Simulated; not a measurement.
Input, command and steps of a relaxation.

```yaml
crystal:
  lattice:
    - [-5.973990862, -5.825784359, 0.053842458]
    - [-0.0527313094, 5.8246732104, 5.974422647]
    - [-6.0058121703, 5.9114481254, -6.0084662527]
  atoms:
    - { symbol: Si, position: [0.5000442597, 0.0009664113, 0.9777646755] }
    - { symbol: Si, position: [0.0099403552, 0.013499433, 0.0015098985] }
    - { symbol: Si, position: [0.8402457355, 0.1530443649, 0.6907794276] }
    - { symbol: Si, position: [0.3147454351, 0.1501686574, 0.6753316684] }
    - { symbol: Si, position: [0.8414710046, 0.6827871615, 0.6602299281] }
    - { symbol: Si, position: [0.3173055758, 0.1434379406, 0.9074275128] }
    - { symbol: Si, position: [0.8356966647, 0.1598086899, 0.9219130361] }
    - { symbol: Si, position: [0.6739682953, 0.8419318083, 0.6031542717] }
    - { symbol: Ge, position: [0.006443783, 0.4896818327, 0.9972867454] }
    - { symbol: Ge, position: [0.3321203872, 0.6699704039, 0.6630252143] }
    - { symbol: Ge, position: [0.1547357097, 0.8286463961, 0.3289899919] }
    - { symbol: Ge, position: [0.1586880256, 0.3231223517, 0.6066251523] }
    - { symbol: Ge, position: [0.0124616955, 0.5106291038, 0.2418115334] }
    - { symbol: Ge, position: [0.3253843361, 0.6783508951, 0.9040610728] }
    - { symbol: Ge, position: [0.1600052329, 0.8363903857, 0.5757915391] }
    - { symbol: Ge, position: [0.0087743108, 0.9994771441, 0.238601534] }
    - { symbol: Sn, position: [0.6824566947, 0.3317870078, 0.3349164725] }
    - { symbol: Sn, position: [0.1555903643, 0.3237507454, 0.3487921396] }
    - { symbol: Sn, position: [0.4841512984, 0.4876680209, 0.9803095981] }
    - { symbol: Sn, position: [0.6850913879, 0.85341463, 0.3487721252] }
    - { symbol: Sn, position: [0.6663500426, 0.3270123493, 0.6069059432] }
    - { symbol: Sn, position: [0.5015447291, 0.506711738, 0.2505996732] }
    - { symbol: Sn, position: [0.8515046105, 0.6805779151, 0.9106507782] }
    - { symbol: Sn, position: [0.4837052783, 0.9903425645, 0.2285799024] }
  symmetry: { detect: false }
basis:
  ecutwfc: 420
kpoints:
  mp_grid: { grid: [3, 3, 2] }
hamiltonian:
  xc: pbe
scf:
  occupations: { method: gaussian, width: 0.1 }
  lower_state_search: "off"
output:
  forces: true
  stress: true
  eigenvalues: true
relax:
  adjacent_minimum: "off"
  f_tol: 0.04
  max_steps: 25
  cell: { stress_tol: 0.3 }
```

```bash
dft run input.yaml --threads 4 --pin off --max-ram 9216MiB --backend cpu --events-out ev --progress --plain --runs-dir out
```

These are results of DFT PBE, scalar-relativistic, plane waves, PAW, not measurements.

Of 4 frames 3 are shown, positions in Å and forces in eV/Å; the SCF threshold varies from step to step. Steps run on the plane waves of an earlier cell, with a Pulay correction in the pressure. The basis is chosen afresh for the last frame, the zero of the energies, and at times for earlier ones too; energy and pressure can step there, also at an unchanged geometry. Where two frames share a geometry here, they differ by under 2 meV/atom and 0.3 GPa. The mark taken_back stands on steps that the optimiser undid.

```xyz
24
Lattice="-5.9740 -5.8258 0.0538 -0.0527 5.8247 5.9744 -6.0058 5.9114 -6.0085" Properties=species:S:1:pos:R:3:forces:R:3 pbc="T T T" step=1 free_energy_over_end_meV_per_atom=2.83 pressure_GPa=0.24
Si   -8.8596    2.8725   -5.8422    0.0605   -0.0722    0.0729
Si   -0.0692    0.0296    0.0721    0.0167    0.0149    0.0686
Si   -9.1764    0.0799   -3.1909    0.0317   -0.0182    0.0085
Si   -5.9441    3.0332   -3.1436    0.0995    0.0145    0.0349
Si   -9.0282    2.9777    0.1576    0.0388    0.0206    0.1184
Si   -7.3530    4.3511   -4.5782   -0.0125   -0.0210   -0.0678
Si  -10.5377    1.5121   -4.5395   -0.0148    0.0439   -0.0339
Si   -7.6931    4.5431    1.4423   -0.1127    0.0519   -0.1058
Ge   -6.0538    8.7101   -3.0663    0.0274   -0.0472   -0.0067
Ge   -6.0014    5.8869    0.0368    0.0731   -0.0926    0.0966
Ge   -2.9439    5.8699    2.9823   -0.0701    0.0836   -0.1138
Ge   -4.6083    4.5436   -1.7059   -0.0873    0.0644   -0.1139
Ge   -1.5536    4.3311    1.5985    0.0873   -0.0618    0.1641
Ge   -7.4092    7.3999   -1.3617   -0.0401    0.0285   -0.0100
Ge   -4.4581    7.3433    1.5459   -0.0826   -0.0098   -0.0633
Ge   -1.5381    7.1810    4.5381    0.0936   -0.0843    0.0944
Sn   -6.1059   -0.0635    0.0066   -0.2130    0.0423   -0.0960
Sn   -3.0413    3.0412   -0.1531   -0.0672    0.0895   -0.1582
Sn   -8.8056    5.8150   -2.9506    0.0647   -0.0109    0.0182
Sn   -6.2324    3.0414    3.0400   -0.2460    0.0214   -0.0771
Sn   -7.6430    1.6104   -1.6570   -0.0310    0.0428   -0.0549
Sn   -4.5280    1.5109    1.5486    0.1824   -0.0429    0.1182
Sn  -10.5920    4.3867   -1.3597   -0.0419   -0.0040    0.0167
Sn   -4.3147    4.3017    4.5694    0.2434   -0.0532    0.0900
24
Lattice="-5.9982 -6.0259 0.0050 0.0101 6.0101 5.9590 -5.9239 5.9560 -5.9154" Properties=species:S:1:pos:R:3:forces:R:3 pbc="T T T" step=2 free_energy_over_end_meV_per_atom=3.93 pressure_GPa=-0.45 taken_back
Si   -8.7499    2.7874   -5.7363   -0.1034    0.0319   -0.0861
Si   -0.0565    0.0280    0.1011   -0.0820    0.0367   -0.0981
Si   -9.1290   -0.0130   -3.1770   -0.0910    0.0243   -0.0955
Si   -5.8612    3.0395   -3.0930   -0.0606   -0.0009   -0.1141
Si   -8.9612    2.9772    0.1824   -0.0717   -0.0324   -0.0697
Si   -7.2708    4.3436   -4.5270    0.0999    0.0053    0.0856
Si  -10.4820    1.4227   -4.5161    0.0456   -0.0085    0.0737
Si   -7.6509    4.6005    1.4130    0.0680   -0.0275    0.1145
Ge   -5.9254    8.8221   -2.9602   -0.0347    0.0367   -0.0500
Ge   -5.8886    5.9406    0.1058   -0.0806    0.0358   -0.1043
Ge   -2.8719    6.0271    2.9840   -0.0400   -0.0679    0.0548
Ge   -4.5712    4.6294   -1.7059    0.0936   -0.0470    0.0701
Ge   -1.4973    4.4264    1.6366   -0.0461   -0.0063   -0.1548
Ge   -7.2813    7.4757   -1.2860    0.0437    0.0227    0.0191
Ge   -4.3856    7.4961    1.5524    0.1127   -0.0188    0.1465
Ge   -1.4664    7.3510    4.5527   -0.0188    0.0402    0.0304
Sn   -6.1299   -0.0872   -0.0162    0.4131   -0.0634    0.0910
Sn   -2.9963    3.1290   -0.1675   -0.0077   -0.1315    0.2371
Sn   -8.6438    5.8230   -2.8435   -0.1523   -0.0599   -0.0079
Sn   -6.2287    3.0687    3.0109    0.4807    0.0350    0.1584
Sn   -7.6335    1.6163   -1.6888    0.1170   -0.0295    0.1245
Sn   -4.4326    1.4873    1.5605   -0.2532    0.1055   -0.2400
Sn  -10.5234    4.3804   -1.3308    0.0763    0.0720   -0.0499
Sn   -4.1948    4.3813    4.5691   -0.5084    0.0475   -0.1354
24
Lattice="-5.9852 -5.9244 0.0321 -0.0191 5.9109 5.9544 -5.9679 5.9391 -5.9635" Properties=species:S:1:pos:R:3:forces:R:3 pbc="T T T" step=4 free_energy_over_end_meV_per_atom=0.00 pressure_GPa=-0.04
Si   -8.8119    2.8381   -5.7930    0.0093   -0.0225   -0.0085
Si   -0.0637    0.0311    0.0867   -0.0144    0.0116   -0.0008
Si   -9.1537    0.0406   -3.1851    0.0114    0.0157   -0.0075
Si   -5.9025    3.0396   -3.1241    0.0089   -0.0014   -0.0079
Si   -8.9948    2.9757    0.1668   -0.0001    0.0005    0.0032
Si   -7.3126    4.3514   -4.5562    0.0091   -0.0070    0.0092
Si  -10.5100    1.4747   -4.5279    0.0010    0.0172    0.0127
Si   -7.6699    4.5703    1.4216   -0.0235    0.0040    0.0053
Ge   -5.9918    8.7697   -3.0222    0.0030   -0.0134    0.0040
Ge   -5.9492    5.9134    0.0598   -0.0015   -0.0199   -0.0023
Ge   -2.9101    5.9432    2.9732   -0.0137    0.0105   -0.0097
Ge   -4.5890    4.5884   -1.7127   -0.0027    0.0150   -0.0211
Ge   -1.5233    4.3727    1.6106    0.0038   -0.0134   -0.0020
Ge   -7.3499    7.4396   -1.3372   -0.0064    0.0035   -0.0032
Ge   -4.4203    7.4130    1.5412   -0.0028   -0.0029    0.0052
Ge   -1.4984    7.2611    4.5362    0.0156   -0.0170    0.0192
Sn   -6.1070   -0.0814   -0.0036    0.0180    0.0174    0.0115
Sn   -3.0240    3.0840   -0.1632   -0.0036    0.0162    0.0038
Sn   -8.7381    5.8225   -2.9104    0.0183    0.0013    0.0058
Sn   -6.2222    3.0563    3.0218    0.0181    0.0121    0.0158
Sn   -7.6253    1.6112   -1.6668   -0.0083    0.0063   -0.0008
Sn   -4.4856    1.5049    1.5436   -0.0071   -0.0163   -0.0194
Sn  -10.5551    4.3870   -1.3516   -0.0034   -0.0063   -0.0019
Sn   -4.2601    4.3352    4.5548   -0.0290   -0.0110   -0.0105
```

The run took 3.1 min on 4 threads of Arm Neoverse V2, on a shared host, peak memory 2.4 GiB.

The k mesh is coarse.